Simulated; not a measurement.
# What strain does to LuP (zincblende)

LuP built on the zincblende prototype, relaxed with r2SCAN in a PAW code. The symmetry is F-43m (No. 216, cubic); a = 6.137 Å in the conventional setting, 28.90 Å³ an atom. Lu has 4 P at 2.66 Å; P has 4 Lu at 2.66 Å.

The axes x, y and z are those of this cell:
```
CELL_PARAMETERS angstrom
0.00000 3.06875 3.06875
3.06875 0.00000 3.06875
3.06875 3.06875 0.00000
ATOMIC_POSITIONS crystal
Lu 0.00000 0.00000 0.00000
P 0.25000 0.25000 0.25000
```

Unstrained: With PBE the gap is 1.677 eV and direct, at X. r2SCAN gives a direct gap of 1.984 eV at X. With HSE06 the gap is 2.436 eV and direct, at X. Meshes: PBE 8×8×8, r2SCAN 8×8×8, HSE06 6×6×6. Strains are changes of length per length. After each strain the atoms were relaxed again with r2SCAN within the symmetry that the strain leaves, so tilts or polar shifts that break it weren't tested; points keep the names that they have in the unstrained zone. Spin-unpolarised throughout. Whether this structure exists isn't addressed.

Changes of the least gap in eV (an overlap counts as a negative gap):
```tsv
strain	volume change (%)	space group	PBE	r2SCAN	HSE06	energy rise, r2SCAN (meV/atom)
biaxial -2.47 % in x and y, z held	-4.9	I-4m2	-0.192	-0.193	-0.201	14.9
epitaxial -1.33 % in the plane normal to [111], free normal strain +1.55 %	-1.1	R3m	-0.072	-0.074	-0.080	2.5
uniaxial +0.32 % along z	+0.3	I-4m2	-0.009	-0.010	-0.011	0.1
```

Biaxial -2.47 % in x and y, z held. HSE06: the gap goes from 2.436 to 2.235 eV (-0.201 eV). Stress change with r2SCAN, compression positive: xx +3.51, yy +3.51, zz +3.29 GPa.

Epitaxial -1.33 % in the plane normal to [111], free normal strain +1.55 %. HSE06: the gap goes from 2.436 to 2.356 eV (-0.080 eV). Stress change with r2SCAN, compression positive: xx +0.69, yy +0.69, zz +0.69, xy -0.36, xz -0.36, yz -0.36 GPa.

Uniaxial +0.32 % along z, other directions held. HSE06: the gap goes from 2.436 to 2.425 eV (-0.011 eV). Stress change with r2SCAN, compression positive: xx -0.19, yy -0.19, zz -0.23 GPa.

Spin-orbit coupling is left out.

The meshes of the hybrids are coarse, so their gaps aren't converged to the digits shown.

Wall times with 2 atoms in the input: PBE single point (4 runs), 2.5 to 3 s each; r2SCAN single point (4 runs), 6.3 to 7.8 s each; HSE06 single point (4 runs), 55 to 92 s each. They ran on 2 to 4 threads (processor not recorded). The times give a sense of scale, and aren't a controlled comparison. The program was a development build.
